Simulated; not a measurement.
## 5 guesses for Ca₄Ge₂N and where they end

Theory: DFT PBE, scalar-relativistic, plane waves, PAW. All cells share a 420 eV cutoff and Γ-centred k meshes spaced about 0.3 Å⁻¹ or finer (0.25 for metals, 2π included). No spin polarisation in the final relaxations.

Each guess was relaxed in cell and atoms at zero pressure, within the symmetry of its start. Temperature and zero-point effects are left out. Coordination counts Ge or N atoms around Ca (for each partner element, those within 1.25 times its shortest distance or 1.15 times the sum of covalent radii, where it is the nearest in units of that sum or under 1.3; a plus sign parts groups by distance over the sum of covalent radii; a slash parts the counts of unlike sites).

| guess | made from | start group | V start (Å³/atom) | end group | V end (Å³/atom) | coordination at the end | gap on mesh (eV) | E over the lowest end (meV/atom) |
| --- | --- | --- | --- | --- | --- | --- | --- | --- |
| 1 | a cell proposed by chemical analogy | P4/mmm | 21.0 | P4/mmm | 24.4 | Ca 1+4/2+4 | 0 | 56 |
| 2 | Cu2WS4 type | I-42m | 22.5 | I-42m | 25.5 | Ca 1+4 | 0 | 4 |
| 3 | a cell proposed by chemical analogy | Cmce | 20.9 | I4/mmm | 24.7 | Ca 2+4/6 | 0 | 0 |
| 4 | KCr2S4 type | P2/m | 21.1 | ? | ? | ? | ? | ? |
| 5 | random cell | P31m | 21.8 | P-62m | 24.1 | Ca 1+4/2+6 | 0 | 13 |

Guess 4 as it starts:

```cif
data_structure
_symmetry_space_group_name_H-M 'P2/m'
_symmetry_Int_Tables_number 10
_cell_length_a 5.7587
_cell_length_b 3.4152
_cell_length_c 7.5009
_cell_angle_alpha 90.000
_cell_angle_beta 90.278
_cell_angle_gamma 90.000
_cell_volume 147.52
loop_
_atom_site_label
_atom_site_type_symbol
_atom_site_symmetry_multiplicity
_atom_site_Wyckoff_symbol
_atom_site_fract_x
_atom_site_fract_y
_atom_site_fract_z
_atom_site_occupancy
Ca1 Ca 2 m 0.16218 0.00000 0.32546 1
Ca2 Ca 2 n 0.66328 0.50000 0.32518 1
Ge1 Ge 1 f 0.00000 0.50000 0.50000 1
Ge2 Ge 1 g 0.50000 0.00000 0.50000 1
N1 N 1 d 0.50000 0.00000 0.00000 1
```

Question: Predict the end of this guess and its energy over the lowest end.

Answer: It ends in space group P2/m (No. 10), with a = 6.177 Å, b = 3.586 Å, c = 7.735 Å, β = 92.3°, 24.5 Å³/atom and no gap. It lies 129 meV/atom over the lowest end, above guess 1 and so the highest of the set. Counting Ge or N atoms around Ca, this end has Ca 4/5 and the lowest (guess 3) has Ca 2+4/6.

```cif
data_structure
_symmetry_space_group_name_H-M 'P2/m'
_symmetry_Int_Tables_number 10
_cell_length_a 6.1774
_cell_length_b 3.5865
_cell_length_c 7.7347
_cell_angle_alpha 90.000
_cell_angle_beta 92.334
_cell_angle_gamma 90.000
_cell_volume 171.22
loop_
_atom_site_label
_atom_site_type_symbol
_atom_site_symmetry_multiplicity
_atom_site_Wyckoff_symbol
_atom_site_fract_x
_atom_site_fract_y
_atom_site_fract_z
_atom_site_occupancy
Ca1 Ca 2 m 0.19804 0.00000 0.79498 1
Ca2 Ca 2 n 0.65500 0.50000 0.82122 1
Ge1 Ge 1 f 0.00000 0.50000 0.50000 1
Ge2 Ge 1 g 0.50000 0.00000 0.50000 1
N1 N 1 d 0.50000 0.00000 0.00000 1
```

Formation energies are uncorrected and refer to the elements' standard structures at the same level (N₂ as a molecule).

Question: Is the lowest end bound against the elements?

Answer: Yes: its formation energy is −0.56 eV/atom. It lies below the elements, which doesn't yet make it stable against other compounds or structures.

For metals, differences of a few meV/atom aren't resolved. A magnetic state wasn't ruled out in cells without spin, among them I-42m, P-62m, P4/mmm. With atoms moved at random, I4/mmm came back. Without a clear test, and held by symmetry: I-42m, P-62m, P4/mmm and P2/m. A lower structure may well exist outside this small set. Some structure types and database cells were kept out of the candidates from the start, so a known form may be missing.

Time and hardware: 10 of the runs behind this (inputs of 7 to 14 atoms; 2 unconverged or failed) lasted 30 s to 4.4 min of wall time each (median 2.9 min), on one thread of Intel Xeon at 2.7 GHz. Launch command: `dft run input.yaml --threads 1 --pin off --max-ram 2560MiB --backend cpu --events-out ev --progress --plain --runs-dir out`. The hosts were shared, so the times are rough. The program was a development build.
